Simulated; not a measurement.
The calculation used DFT PBE, scalar-relativistic, plane waves, PAW. Settings: cutoff 420 eV, Γ-centred meshes spaced at most about 0.3 Å⁻¹, and about 0.25 Å⁻¹ or finer for metals (2π included), Gaussian smearing. No spin polarisation.

Temperature and zero-point effects are left out.

Two forms of Al3NiSn were relaxed alike.

A.

```
Al Ni Sn
1.0
     3.41034    0.00000    0.00000
     0.00000    3.41034    0.00000
     0.00000    0.00000    8.15443
Al Ni Sn
3 1 1
Direct
  0.50000 0.50000 0.21615
  0.50000 0.50000 0.78385
  0.00000 0.00000 0.50000
  0.50000 0.50000 0.50000
  0.00000 0.00000 0.00000
```

B.

```
Al Ni Sn
1.0
     4.58713    0.00000    0.00000
     0.00000    4.58713    0.00000
     0.00000    0.00000    4.58713
Al Ni Sn
3 1 1
Cartesian
  2.2936 0.0000 0.0000
  0.0000 2.2936 0.0000
  0.0000 0.0000 2.2936
  0.0000 0.0000 0.0000
  2.2936 2.2936 2.2936
```

**Question.** Which form is favoured at zero pressure, and by what margin per atom?

**Answer.** B is lower, by 12 meV/atom. A has space group P4/mmm (No. 123), 19.0 Å³/atom and no gap on its mesh; B has the antiperovskite type, space group Pm-3m (No. 221), 19.3 Å³/atom and no gap. Counting all near atoms (those within 1.25 times the shortest distance at each site; a plus sign parts nearer from farther groups; a slash parts the counts of unlike sites), A has Al 1/4, Ni 6, Sn 8+4 and B has Al 2, Ni 6, Sn 12+8. In A, Al on a site of symmetry 4mm has 1 Ni at 2.31 Å and 4 Sn at 2.99 Å; around Ni lie 6 Al at 2.31–2.41 Å; Sn has 8 Al at 2.99 Å and 4 Sn at 3.41 Å; 1 more site not described. In B, Al is surrounded by 2 Ni at 2.29 Å, 4 Sn at 3.24 Å and 8 Al at 3.24 Å; Ni has 6 Al at 2.29 Å; around Sn lie 12 Al at 3.24 Å. Both come from invented guesses.

For metals, differences of a few meV/atom aren't resolved. Cells relaxed within their symmetry can be saddle points.
